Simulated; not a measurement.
**GdIn3 (AuCu3-type structure)**

Level of theory: DFT, PBE, scalar-relativistic, collinear spin; plane waves to 420 eV with PAW datasets, Γ-centred 8×8×4 mesh, 0.05 eV Gaussian smearing; PAW files: the program's generated set soft_2.

```xyz
8
Lattice="4.6740 0.0000 0.0000 0.0000 4.6740 4.6740 0.0000 0.0000 9.3481" Properties=species:S:1:pos:R:3 pbc="T T T"
Gd    0.0000    0.0000    0.0000
In    0.0000    2.3370    2.3370
In    2.3370    2.3370    9.3481
In    2.3370    0.0000    2.3370
Gd    0.0000    0.0000    4.6740
In    0.0000    2.3370    7.0110
In    2.3370    2.3370    4.6740
In    2.3370    0.0000    7.0110
```

The cell came from substitution into a structure type; no database entry of this phase was matched, which doesn't show that none exists.

Magnetic state: antiferromagnetic, site spin moments Gd 7.05, -7.05 μB.

The geometry was relaxed with PBE and stays fixed; the gap of the first row includes a band path, the others are on their meshes. A negative pressure means that the level wants a smaller cell.

```csv
level,k-mesh,gap (eV),P (GPa),largest spin moment (μB),f electrons (Löwdin)
PBE,8×8×4,metal,0.0,7.05,7.14
```

Give the gap, the largest spin moment and the pressure for LDA (8×8×4).

Gap zero (metallic), pressure -5.3 GPa, largest spin moment 7.00 μB.

Give the gap, the largest spin moment and the pressure for PBEsol (8×8×4).

Gap zero (metallic), pressure -3.3 GPa, largest spin moment 7.04 μB.

**Why the levels differ.**

To first order a pressure P at this geometry moves the equilibrium volume by ΔV/V ≈ P/B0, with B0 = 52 GPa from PBE's equation of state: PBEsol −3.26/52.5 = −6.2 %, about 23.9 Å³/atom; LDA −5.33/52.5 = −10.2 %, about 22.9 Å³/atom (from 25.53). These are estimates, not relaxations, and those over 6 % overshoot where the cell shrinks, since it stiffens.

The pressures rise from LDA over PBEsol to PBE. The gradient terms favour an uneven density and so weaken the binding; PBEsol's are smaller than PBE's, and LDA has none.

No row holds spin–orbit coupling, which matters for elements this heavy.

Without a U the 4f levels of Gd lie too near the Fermi level, so their share of the states there, and what hangs on it, is overstated. The run wasn't fully tested for a lower electronic state.

Pressures are a third of the stress tensor's trace.

Time and hardware: 10 of the runs behind this (inputs of 8 atoms) needed 51 s to 4.4 min of wall time each (median 71 s), on 2 threads of Arm Neoverse V2. For example: PBEsol single point, 51 s; LDA single point, 62 s; PBE fixed-volume relaxation (7 runs), 67 to 80 s each. Launch command: `dft run input.yaml --threads 2 --pin off --max-ram 2662MiB --backend cpu --events-out ev --progress --plain --runs-dir out`. Each time covers all that its run computed. The hosts were shared, so the times are rough. The program was a development build.
